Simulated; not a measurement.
All numbers below come from an electronic-structure code, DFT PBE, scalar-relativistic, plane waves, PAW. Settings: cutoff 420 eV, Γ-centred meshes spaced at most about 0.3 Å⁻¹, and about 0.25 Å⁻¹ or finer for metals (2π included), Gaussian smearing. No spin polarisation.

Each guess is relaxed in cell and atoms at zero pressure, on a coarse mesh first where it starts far from rest and then on a converged one. The steps can't lower the symmetry of the start, but it can rise. Energies are static (0 K, no zero-point motion).

Two unrelaxed guesses for HfGa₂SeS₂:

A.

Space group P-6m2 (No. 187). a = 4.871 Å, b = 4.871 Å, c = 6.529 Å, α = 90.00°, β = 90.00°, γ = 120.00°
| atom | site | symmetry | x | y | z |
| --- | --- | --- | --- | --- | --- |
| Hf | 1a | -6m2 | 0.0000 | 0.0000 | 0.0000 |
| Ga | 1d | -6m2 | 0.3333 | 0.6667 | 0.5000 |
| Ga | 1e | -6m2 | 0.6667 | 0.3333 | 0.0000 |
| Se | 1c | -6m2 | 0.3333 | 0.6667 | 0.0000 |
| S | 2g | 3m. | 0.0000 | 0.0000 | 0.7066 |

B.

Space group P4/mmm (No. 123). a = 4.494 Å, b = 4.494 Å, c = 5.769 Å, α = 90.00°, β = 90.00°, γ = 90.00°
```csv
atom,site,symmetry,x,y,z
Hf,1b,4/mmm,0.0000,0.0000,0.5000
Ga,2h,4mm,0.5000,0.5000,0.2788
Se,1a,4/mmm,0.0000,0.0000,0.0000
S,2f,mmm.,0.0000,0.5000,0.0000
```

**Question.** Which guess leads to the lower structure, and by how much?

**Answer.** A ends lower, by 0.65 eV/atom. A: P-6m2 at 22.4 Å³/atom → P-6m2 at 28.0 Å³/atom; B: P4/mmm at 19.4 Å³/atom → P4/mmm at 23.0 Å³/atom. Counting S or Se atoms around Ga and Hf (for each partner element, those within 1.25 times its shortest distance or 1.15 times the sum of covalent radii, where it is the nearest in units of that sum or under 1.3; a plus sign parts groups by distance over the sum of covalent radii; the shortest distance is added where it exceeds 1.18 times the sum of covalent radii; a slash parts the counts of unlike sites), the end of A has Hf 2+3, Ga 3/6 from 3.3 Å and the end of B has Hf 2, Ga 4 from 2.9 Å. End of A. Conventional cell: a = 4.939 Å, c = 7.952 Å. Hf has 2 S at 2.38 Å, 3 Ga at 2.85 Å and 3 Se at 2.85 Å; Ga on its first site is surrounded by 6 S at 3.27 Å and 2 Se at 3.98 Å (long against covalent radii, as for large ions); Se is surrounded by 3 Ga at 2.85 Å, 3 Hf at 2.85 Å, 6 S at 3.71 Å and 2 Ga at 3.98 Å; S has 1 Hf at 2.38 Å, 1 S at 3.19 Å, 3 Ga at 3.27 Å, 3 Ga at 3.71 Å and 3 Se at 3.71 Å; 1 more site not described. End of B. Conventional cell: a = 5.174 Å, c = 5.165 Å. Hf has 2 Se at 2.58 Å; Ga is surrounded by 2 Ga at 2.56–2.60 Å and 4 S at 2.90 Å; around Se lie 2 Hf at 2.58 Å and 4 S at 2.59 Å; around S lie 2 Se at 2.59 Å and 4 Ga at 2.90 Å.

Ends held by symmetry can be saddle points. No dispersion correction is applied, so the spacing and binding between layers, chains or molecules are poorly described (P-6m2), and this can change margins and order among such cells. These runs have no spin–orbit coupling, which can matter for Hf.
